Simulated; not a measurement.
## How much does Ti in Ru(0001), 2x2 scatter?

Wanted: the reflection from a plane of defects, Ti in Ru(0001), 2x2, and the resistivity it implies.

Program: an electronic-structure code. Level of theory: plane-wave DFT, PBE, PAW files; ballistic transport by layer matching (Landauer), zero bias; PAW set soft_1, in the first sound run; inputs show where later runs differ. Results are calculated unless marked as measured.

## 1. The starting structure

The cell holds 64 atoms: 63 Ru and 1 Ti. Its edges and angles: a = 5.412 Å, b = 5.412 Å, c = 34.255 Å, α = 90.0°, β = 90.0°, γ = 120.0°. It derives from Ru. Regions: lead, 40 atoms (40 Ru); scattering region, 24 atoms (23 Ru and 1 Ti). The structure is stacked along c, and the current runs across the ab planes.

## 2. Transmission at ideal sites

The defect sits in one plane of the supercell, all atoms on ideal sites; the layers about the cell's end are the lead. The mesh across the current, 12×12, is finer than the density's, because channels open and close sharply across the zone. Energies from -0.1 to 0.1 eV in steps of 0.05 eV are too few for the program's thermal sum, so it prints no conductance; for a metal the transmission near the Fermi level serves, at a fraction of the cost.

Input file input.yaml:

```yaml
crystal:
  lattice:
    - [5.4116, 0.0, 0.0]
    - [-2.7058, 4.6865830751, 0.0]
    - [0.0, 0.0, 34.2552]
  atoms:
    - { symbol: Ru, position: [0.1666666667, 0.3333333333, 0.03125] }
    - { symbol: Ru, position: [0.1666666667, 0.8333333333, 0.03125] }
    - { symbol: Ru, position: [0.6666666667, 0.3333333333, 0.03125] }
    - { symbol: Ru, position: [0.6666666667, 0.8333333333, 0.03125] }
    - { symbol: Ru, position: [0.3333333333, 0.1666666667, 0.09375] }
    - { symbol: Ru, position: [0.3333333333, 0.6666666667, 0.09375] }
    - { symbol: Ru, position: [0.8333333333, 0.1666666667, 0.09375] }
    - { symbol: Ru, position: [0.8333333333, 0.6666666667, 0.09375] }
    - { symbol: Ru, position: [0.1666666667, 0.3333333333, 0.15625] }
    - { symbol: Ru, position: [0.1666666667, 0.8333333333, 0.15625] }
    - { symbol: Ru, position: [0.6666666667, 0.3333333333, 0.15625] }
    - { symbol: Ru, position: [0.6666666667, 0.8333333333, 0.15625] }
    - { symbol: Ru, position: [0.3333333333, 0.1666666667, 0.21875] }
    - { symbol: Ru, position: [0.3333333333, 0.6666666667, 0.21875] }
    - { symbol: Ru, position: [0.8333333333, 0.1666666667, 0.21875] }
    - { symbol: Ru, position: [0.8333333333, 0.6666666667, 0.21875] }
    - { symbol: Ru, position: [0.1666666667, 0.3333333333, 0.28125] }
    - { symbol: Ru, position: [0.1666666667, 0.8333333333, 0.28125] }
    - { symbol: Ru, position: [0.6666666667, 0.3333333333, 0.28125] }
    - { symbol: Ru, position: [0.6666666667, 0.8333333333, 0.28125] }
    - { symbol: Ru, position: [0.3333333333, 0.1666666667, 0.34375] }
    - { symbol: Ru, position: [0.3333333333, 0.6666666667, 0.34375] }
    - { symbol: Ru, position: [0.8333333333, 0.1666666667, 0.34375] }
    - { symbol: Ru, position: [0.8333333333, 0.6666666667, 0.34375] }
    - { symbol: Ru, position: [0.1666666667, 0.3333333333, 0.40625] }
    - { symbol: Ru, position: [0.1666666667, 0.8333333333, 0.40625] }
    - { symbol: Ru, position: [0.6666666667, 0.3333333333, 0.40625] }
    - { symbol: Ru, position: [0.6666666667, 0.8333333333, 0.40625] }
    - { symbol: Ru, position: [0.3333333333, 0.1666666667, 0.46875] }
    - { symbol: Ru, position: [0.3333333333, 0.6666666667, 0.46875] }
    - { symbol: Ru, position: [0.8333333333, 0.1666666667, 0.46875] }
    - { symbol: Ru, position: [0.8333333333, 0.6666666667, 0.46875] }
    - { symbol: Ti, position: [0.1666666667, 0.3333333333, 0.53125] }
    - { symbol: Ru, position: [0.1666666667, 0.8333333333, 0.53125] }
    - { symbol: Ru, position: [0.6666666667, 0.3333333333, 0.53125] }
    - { symbol: Ru, position: [0.6666666667, 0.8333333333, 0.53125] }
    - { symbol: Ru, position: [0.3333333333, 0.1666666667, 0.59375] }
    - { symbol: Ru, position: [0.3333333333, 0.6666666667, 0.59375] }
    - { symbol: Ru, position: [0.8333333333, 0.1666666667, 0.59375] }
    - { symbol: Ru, position: [0.8333333333, 0.6666666667, 0.59375] }
    - { symbol: Ru, position: [0.1666666667, 0.3333333333, 0.65625] }
    - { symbol: Ru, position: [0.1666666667, 0.8333333333, 0.65625] }
    - { symbol: Ru, position: [0.6666666667, 0.3333333333, 0.65625] }
    - { symbol: Ru, position: [0.6666666667, 0.8333333333, 0.65625] }
    - { symbol: Ru, position: [0.3333333333, 0.1666666667, 0.71875] }
    - { symbol: Ru, position: [0.3333333333, 0.6666666667, 0.71875] }
    - { symbol: Ru, position: [0.8333333333, 0.1666666667, 0.71875] }
    - { symbol: Ru, position: [0.8333333333, 0.6666666667, 0.71875] }
    - { symbol: Ru, position: [0.1666666667, 0.3333333333, 0.78125] }
    - { symbol: Ru, position: [0.1666666667, 0.8333333333, 0.78125] }
    - { symbol: Ru, position: [0.6666666667, 0.3333333333, 0.78125] }
    - { symbol: Ru, position: [0.6666666667, 0.8333333333, 0.78125] }
    - { symbol: Ru, position: [0.3333333333, 0.1666666667, 0.84375] }
    - { symbol: Ru, position: [0.3333333333, 0.6666666667, 0.84375] }
    - { symbol: Ru, position: [0.8333333333, 0.1666666667, 0.84375] }
    - { symbol: Ru, position: [0.8333333333, 0.6666666667, 0.84375] }
    - { symbol: Ru, position: [0.1666666667, 0.3333333333, 0.90625] }
    - { symbol: Ru, position: [0.1666666667, 0.8333333333, 0.90625] }
    - { symbol: Ru, position: [0.6666666667, 0.3333333333, 0.90625] }
    - { symbol: Ru, position: [0.6666666667, 0.8333333333, 0.90625] }
    - { symbol: Ru, position: [0.3333333333, 0.1666666667, 0.96875] }
    - { symbol: Ru, position: [0.3333333333, 0.6666666667, 0.96875] }
    - { symbol: Ru, position: [0.8333333333, 0.1666666667, 0.96875] }
    - { symbol: Ru, position: [0.8333333333, 0.6666666667, 0.96875] }
kpoints:
  mp_grid: { grid: [5, 5, 1] }
hamiltonian:
  xc: pbe
  pseudopotentials: { kind: paw, paw: { folder: soft_1 } }
scf:
  occupations: { method: fermi_dirac, width: 0.1 }
output:
  transmission: { leads: [[0, 8]], kmesh: [12, 12], e_range: [-0.1, 0.1], de: 0.05 }
  write_potential: true
  write_density: true
  volumetric_format: npy
  elf: true
```

Command:

```
dft run input.yaml --threads 4 --pin off --max-ram 15360MiB --backend cpu --events-out ev --progress --plain --runs-dir out
```

Numbers of over 12 decimals in the logs are rounded to 6 here.

The program printed:

```text
Engine: dft, x86_64-unknown-linux-gnu
Pseudopotentials: kind: paw
Pseudopotential: Ru, paw, valence charge 16, recommended cutoff 420 eV (normal), soft_1/Ru.paw
Pseudopotential: Ti, paw, valence charge 12, recommended cutoff 420 eV (normal), soft_1/Ti.paw
Functional definition: PBE
  parameter kappa = 0.804
  parameter beta = 0.066725
  exchange = pbe_x(kappa = kappa, mu = beta*pi^2/3)
  correlation = pbe_c(beta = beta)
Crystal: 64 atoms, lattice volume = 868.777 Å³
Basis set: ecut = 420 eV, 16909 PW (Γ)
Bands: 612, of which v1, the nominal top of the filled ones, is band 510 counted from 1 (509 counted from 0)
Symmetry: 12 space group operations
Space group: P-6m2 (ITA 187), of the structure as read, at distance tolerance 9.5e-5 Å
k-points: 5 of 25 (time reversal used)
Non-local potential: Ru, projectors of the file, l = 0: 3, l = 1: 2, l = 2: 2, l = 3: 1
Non-local potential: Ti, projectors of the file, l = 0: 3, l = 1: 2, l = 2: 3, l = 3: 1
PAW form: soft (Blöchl's): semilocal exchange-correlation on the pseudo side does not see the compensation charge
PAW one-centre angular grid: Ru, 590 points (default); XC on 64 Gauss nodes
PAW one-centre angular grid: Ti, 590 points (default); XC on 64 Gauss nodes
Initial density: superposition of atomic densities (chi_scale 0.1, normalization cell, long waves of neutral atoms (reshape's long-wave potential 2.96 eV rms, cloud 3.06 Å wide))
Initial wavefunctions: pseudopotential atomic-orbital guess
Functional: x = pbe(κ = 0.804, μ = 0.219515), c = pbe(β = 0.066725)
SCF iter   1: F=—  HF=-372918.872204 eV  |F-HF|=—  |Δ(HF+E_count)|=         —  Δρ=1.69e-1  dr2=9.14e2  ethr=3.10e-3  ⟨swp⟩=5.0  Hψ=9918  notcnv=0
preconditioner: auto → Kerker (q_TF=auto, 2.802 Å⁻¹)  [metal: Δε(μ)=0.018 eV  Ē_g=5.188 eV  σ=0.100 eV  W_gap=0.05  n_scr=348 (ndim 8)  ℏωp=28.4 eV  f_vac=0.000  D(μ)=48.54/eV (n_scr^D=472)]
SCF iter   2: F=—  HF=-372872.836518 eV  |F-HF|=—  |Δ(HF+E_count)|=    4.60e1  Δρ=6.75e-2  dr2=2.22e2  ethr=3.10e-3  ⟨swp⟩=3.0  Hψ=6255  notcnv=0  defer=22
SCF iter   3: F=—  HF=-372861.568062 eV  |F-HF|=—  |Δ(HF+E_count)|=    1.13e1  Δρ=1.51e-2  dr2=4.04e1  ethr=3.10e-3  ⟨swp⟩=2.6  Hψ=6328  notcnv=0  defer=25
SCF iter   4: F=—  HF=-372861.383102 eV  |F-HF|=—  |Δ(HF+E_count)|=   1.85e-1  Δρ=4.28e-3  dr2=2.97e0  ethr=3.10e-3  ⟨swp⟩=2.0  Hψ=3291  notcnv=0  defer=27
SCF iter   5: F=—  HF=-372861.327501 eV  |F-HF|=—  |Δ(HF+E_count)|=   5.56e-2  Δρ=1.32e-3  dr2=5.48e-1  ethr=2.91e-4  ⟨swp⟩=2.0  Hψ=3146  notcnv=0  defer=35
SCF iter   6: F=—  HF=-372861.321366 eV  |F-HF|=—  |Δ(HF+E_count)|=   6.13e-3  Δρ=5.96e-4  dr2=2.22e-2  ethr=5.37e-5  ⟨swp⟩=1.2  Hψ=3123  notcnv=0  defer=35
SCF iter   7: F=—  HF=-372861.321137 eV  |F-HF|=—  |Δ(HF+E_count)|=   2.29e-4  Δρ=2.21e-4  dr2=5.44e-3  ethr=2.18e-6  ⟨swp⟩=1.0  Hψ=3018  notcnv=0  defer=35
SCF iter   8: F=—  HF=-372861.321098 eV  |F-HF|=—  |Δ(HF+E_count)|=   3.91e-5  Δρ=7.70e-5  dr2=1.74e-4  ethr=5.33e-7  ⟨swp⟩=1.0  Hψ=3018  notcnv=0  defer=35
SCF iter   9: F=—  HF=-372861.321115 eV  |F-HF|=—  |Δ(HF+E_count)|=   1.64e-5  Δρ=2.02e-5  dr2=2.90e-5  ethr=1.71e-8  ⟨swp⟩=2.0  Hψ=5214  notcnv=0  defer=35
SCF iter  10: F=—  HF=-372861.323440 eV  |F-HF|=—  |Δ(HF+E_count)|=   2.33e-3  Δρ=2.43e-6  dr2=3.77e-7  ethr=2.85e-9  ⟨swp⟩=2.0  Hψ=4474  notcnv=0  defer=36
SCF iter  11: F=-372861.323440 eV  HF=-372861.323440 eV  |F-HF|=3.55e-9  |Δ(HF+E_count)|=   1.22e-8  Δρ=6.50e-7  dr2=5.63e-9  ethr=9.80e-12  ⟨swp⟩=7.6  Hψ=6689  notcnv=0
SCF 1 converged in 11 iterations: F = -372861.323440 eV  dr2 = 5.63e-9
  greatest PAW one-centre occupation: 1.000 electrons in one spin orbital (limit 2), on the Ru atom at site 35 (counted from 0), in its partial waves of l = 0
transmission: 120 of 1197 steps passed
transmission: 240 of 1197 steps passed
[...]
transmission: 1197 of 1197 steps passed
SCF converged after 11 iterations
Free energy (F): -372861.323440 eV
Harris-Foulkes:  -372861.323440 eV  (|F-HF|=3.55e-9)
Internal energy: -372859.312178 eV  (E = F + TS)
E sigma→0 (E₀):  -372860.317809 eV
Entropy (-TS):   -2.011262 eV (-31.426 meV/atom)
Fermi energy:    23.249288 eV
--- Per-component energies (eV) ---
  E_band       = -3662.242655
  E_kinetic    = 29295.176485
  E_local      = -81130.786230  (includes V_loc(G=0)·N_el)
  E_nonlocal   = 26050.424153
  E_hartree    = 27012.326544
  E_xc         = -10838.743093
  E_vxc        = -13706.506801  (∫ρ·V_xc dr)
  E_paw        = -221638.038182  (= ΣΔE_a)
  E_vpaw       = -18195.243779  (= ΣTr[D̂ρ^β])
  E_aug_tail   = 0.039265  (compensation charges beyond the density's cutoff)
  E_ewald      = -141609.711121
  E_smearing   = -2.011262  (= −TS)
  E_closure    = -0.000000  (closes the sum)
  Σ components = -372861.323440   (vs F -372861.323440, Δ=0.00e0)
--- Band table (eV; the first three rows and the last of 5) ---
  k-point 0: bands = [... 506 lower, 24.0211, 24.0245, 24.0346, 24.0346, 24.0411, 24.1152, 24.1152, 24.1894, ... 98 higher]
  k-point 1: bands = [... 506 lower, 23.4202, 23.5082, 23.5135, 23.7616, 23.7653, 23.8075, 23.8173, 23.8257, ... 98 higher]
  k-point 2: bands = [... 506 lower, 22.9706, 22.9996, 23.0019, 23.0278, 23.0460, 23.1165, 23.1782, 23.2037, ... 98 higher]
  k-point 4: bands = [... 506 lower, 22.8118, 22.9025, 22.9208, 22.9485, 23.0016, 23.0289, 23.1188, 23.2485, ... 98 higher]
--- Transmission ---
  basis      : 223 plane waves across, 63 finite elements along
  points     : 19, standing for a mesh of 12 x 12
  energies   : 5 from -0.100000 to 0.100000 eV about the Fermi level, 0.050000 eV apart; the leads are filled to 0.000000 eV, and channels, transmission and decay are at 0.000000 eV
  crystal 0  : Ru8, at the sites [0, 8], period 4.2819 Å, over 32.11 Å; its Hamiltonian steps by up to 2.7 meV
    offset         : up to 0.0000 Å between an atom of the period and one for which it stands
    channels       : 5.930556e0 a spin
    conductance    : none, the energies end too early or step too widely for 300 K: set another output.transmission.e_range or a lower de, or, where they end at an eighth of basis.ecutwfc, a higher one
  junction   : crystal 0 to crystal 0, 1.44 to 31.42 Å
    transmission   : 4.057974e0 a spin
    conductance    : none, the energies end too early or step too widely for 300 K: set another output.transmission.e_range or a lower de, or, where they end at an eighth of basis.ecutwfc, a higher one
```

The job ended after 7.4 min (4 threads of Intel Xeon Platinum 8259CL at 2.50GHz (Skylake/Cascade Lake), shared host; peak memory 8.1 GiB).

In the SCF lines HF is the Harris–Foulkes energy and dr2 the Hartree energy of the density residual, in eV; the loop may stop once dr2 is under the threshold and the program's other checks hold. Hψ counts applications of the Hamiltonian.

This step gave:

```yaml
free_energy: -372861.3234 eV
energy_at_zero_smearing: -372860.3178 eV
fermi_energy: 23.25 eV
cell_area: 25.36 Å²
transmission_per_spin_nearest_the_fermi_level: 4.058
open_channels_per_spin_nearest_the_fermi_level: 5.931
step_of_the_lead_s_potential: 2.7 meV
```

Per spin. Transmission, zone mean against energy, zero at the Fermi level:

```tsv
energy (eV)	transmission, zone mean
-0.1000	4.10
-0.0500	4.17
0.0000	4.06
0.0500	3.98
0.1000	3.84
```

Per spin. Open channels, zone mean, lead against energy, zero at the Fermi level:

```tsv
energy (eV)	open channels, zone mean, lead
-0.1000	5.64
-0.0500	6.01
0.0000	5.93
0.0500	5.81
0.1000	5.39
```

Transmission over k1 and k2. At 0.0000 eV from the Fermi level.

Values, 12 rows by 12 columns:
```
 3.8  4.5  3.5  2.9  2.9  3.5  4.5  3.8  3.6  2.3  2.3  3.6
 2.3  3.5  4.1  4.0  3.9  4.0  4.1  3.5  2.3  2.3  1.8  2.3
 1.9  2.9  4.0  5.3  4.6  4.6  5.3  4.0  2.9  1.9  2.3  2.3
 2.3  2.9  3.9  4.6  5.1  7.8  5.1  4.6  3.9  2.9  2.3  3.6
 3.8  3.5  4.0  4.6  7.8 10.1 10.1  7.8  4.6  4.0  3.5  3.8
 4.6  4.5  4.1  5.3  5.1 10.1 10.1 10.1  5.1  5.3  4.1  4.5
 3.8  3.8  3.5  4.0  4.6  7.8 10.1 10.1  7.8  4.6  4.0  3.5
 2.3  3.6  2.3  2.9  3.9  4.6  5.1  7.8  5.1  4.6  3.9  2.9
 1.9  2.3  2.3  1.9  2.9  4.0  5.3  4.6  4.6  5.3  4.0  2.9
 2.3  2.3  1.8  2.3  2.3  3.5  4.1  4.0  3.9  4.0  4.1  3.5
 3.8  3.6  2.3  2.3  3.6  3.8  4.5  3.5  2.9  2.9  3.5  4.5
 4.6  3.8  2.3  1.9  2.3  3.8  4.6  3.8  2.3  1.9  2.3  3.8
```
Columns: k1 (b1) from -0.5 to 0.417; rows upwards: k2 (b2) from -0.5 to 0.417.

Open channels over k1 and k2. At 0.0000 eV from the Fermi level.

Ten even steps from '_' (3.0) to '@' (12.0):
```
--==::....::==--==::::==
..::::::::::::::..::..::
__..::========::..__::::
....::====%%====::....==
--::::==%%@@@@%%==::::--
--==::====@@@@@@====::==
----::::==%%@@@@%%==::::
..==....::====%%====::..
__::::__..::========::..
..::..::..::::::::::::::
--==::::==--==::....::==
----..__..------..__..--
```
Columns: k1 (b1) from -0.5 to 0.417; rows upwards: k2 (b2) from -0.5 to 0.417.

ELF in the ca plane at fractional y = 0.333, with atoms of Ru and Ti within 0.2 Å of it. It is the smooth field of the valence electrons, not physical close to the nuclei.

Values, 8 rows by 16 columns, each cell a mean:
```
0.27 0.27 0.34 0.30 0.28 0.28 0.29 0.35 0.28 0.25 0.28 0.38 0.26 0.27 0.26 0.39
0.43 0.34 0.28 0.28 0.38 0.39 0.28 0.28 0.34 0.46 0.28 0.28 0.29 0.46 0.29 0.29
0.55 0.43 0.30 0.29 0.50 0.50 0.29 0.30 0.43 0.55 0.30 0.30 0.35 0.57 0.35 0.29
0.45 0.34 0.27 0.28 0.39 0.40 0.27 0.27 0.34 0.47 0.28 0.27 0.30 0.48 0.30 0.27
0.27 0.27 0.34 0.30 0.28 0.28 0.29 0.35 0.28 0.26 0.28 0.38 0.26 0.27 0.26 0.39
0.43 0.34 0.28 0.28 0.38 0.39 0.28 0.30 0.27 0.41 0.26 0.29 0.30 0.46 0.29 0.29
0.55 0.43 0.30 0.29 0.50 0.50 0.29 0.33 0.43 0.66 0.28 0.31 0.35 0.57 0.35 0.29
0.45 0.34 0.28 0.28 0.39 0.40 0.28 0.29 0.28 0.43 0.26 0.28 0.30 0.47 0.30 0.27
```
Columns run along c (16.0 Å, from fractional 0.27 to 0.73 of the cell), rows up along a (5.4 Å). Atoms in or near the plane, at fractional coordinates: Ru at (0.28, 0.17), Ru at (0.28, 0.67), Ru at (0.41, 0.17), Ru at (0.41, 0.67), Ti at (0.53, 0.17), Ru at (0.53, 0.67), Ru at (0.66, 0.17), Ru at (0.66, 0.67).

Valence density in the ca plane at fractional y = 0.333, with atoms of Ru and Ti within 0.2 Å of it. It is the smooth field of the valence electrons, not physical close to the nuclei.

Ten even steps from '0' (0 e/Å³) to '9' (11 e/Å³), each cell a mean:
```
00000001100000000001000000000011000000000011
00000001100000000001000000000001000000000011
01100000000001100000000012100000000011000000
26630000000037520000000157410000000266300000
38951000000159830000000279620000000389510000
25530000000036510000000146410000000256300000
01100000000001100000000001000000000011000000
00000001100000000001000000000001000000000011
00000001100000000001000000000001000000000011
01100000000001100000000001000000000011000000
26630000000037520000000046300000000266300000
38951000000159830000000169610000000389510000
25530000000036510000000035300000000256300000
01100000000001100000000000000000000011000000
```
Columns run along c (16.0 Å, from fractional 0.27 to 0.73 of the cell), rows up along a (5.4 Å). Atoms in or near the plane, at fractional coordinates: Ru at (0.28, 0.17), Ru at (0.28, 0.67), Ru at (0.41, 0.17), Ru at (0.41, 0.67), Ti at (0.53, 0.17), Ru at (0.53, 0.67), Ru at (0.66, 0.17), Ru at (0.66, 0.67).

Electrostatic potential energy in the ca plane at fractional y = 0.333, with atoms of Ru and Ti within 0.2 Å of it. With pseudopotentials it is smooth inside the atoms' cores, unlike the true potential.

Ten even steps from '0' (-70 eV) to '9' (24 eV), each cell a mean:
```
99999986689999999976799999999876799999999866
99999986689999999976799999999976899999999866
86579998899975689998899865689988999865799988
41038999999730158999999620269999998410389999
30027999999610038999999500059999998300279999
51148999999831259999999621279999998511489999
86689998899986789998899976799988999866899988
99999986689999999976799999999876799999999866
99999986689999999976799999999976899999999866
86579998899975689998899876799988999865799988
41038999999730158999999755579999998410389999
30027999999610038999999655579999998300279999
51148999999831259999999755679999998511489999
86689998899986789998899977899988999866899988
```
Columns run along c (16.0 Å, from fractional 0.27 to 0.73 of the cell; values clipped at the 3rd and 97th percentile), rows up along a (5.4 Å). Atoms in or near the plane, at fractional coordinates: Ru at (0.28, 0.17), Ru at (0.28, 0.67), Ru at (0.41, 0.17), Ru at (0.41, 0.67), Ti at (0.53, 0.17), Ru at (0.53, 0.67), Ru at (0.66, 0.17), Ru at (0.66, 0.67).

Over the solved energies the transmission per spin lies between 3.84 and 4.17, out of 5.76 channels of the lead on average (up to 6.01).

## 3. Resistance at ideal sites

This step: plane-wave DFT, PBE, PAW files; ballistic transport by layer matching (Landauer), zero bias; area resistance of the defect plane and resistivity an atomic per cent; PAW set soft_1.

Numbers from this step:

```
area resistance                                                                                 : 0.2516 fΩ m²
T over the leads' mean channel count                                                            : 0.6874
resistivity per at.% scaled from this dense plane, with the factor 3/4 for isotropic scattering : 3.526 µΩ cm
```

Averaged over the energies near the Fermi level, 68.7 % of the channels pass, which makes 0.252 fΩ m².

By hand, with T and the leads' channels N averaged over the energies near the Fermi level: RA = A (h/2e²)(1/T − 1/N) = 25.36×10⁻²⁰ m² × 12 906 Ω × (1/4.067 − 1/5.917) = 0.252 fΩ m². Per atomic per cent: RA × A / V_atom × 0.01 × 3/4 = 3.53 µΩ cm, with the host's V_atom = 13.57 Å³.

(Part 1 of 3 ends here.)

[Logs are printed without paths, hosts, clocks, repeated set-up lines and the standing remarks that a program may print on its own settings, such as how far it seeks lower states.]

[Hosts, paths, dates, database ids (printed as entryN), source tags and the programs' standing remarks are cut or masked in the printed files.]
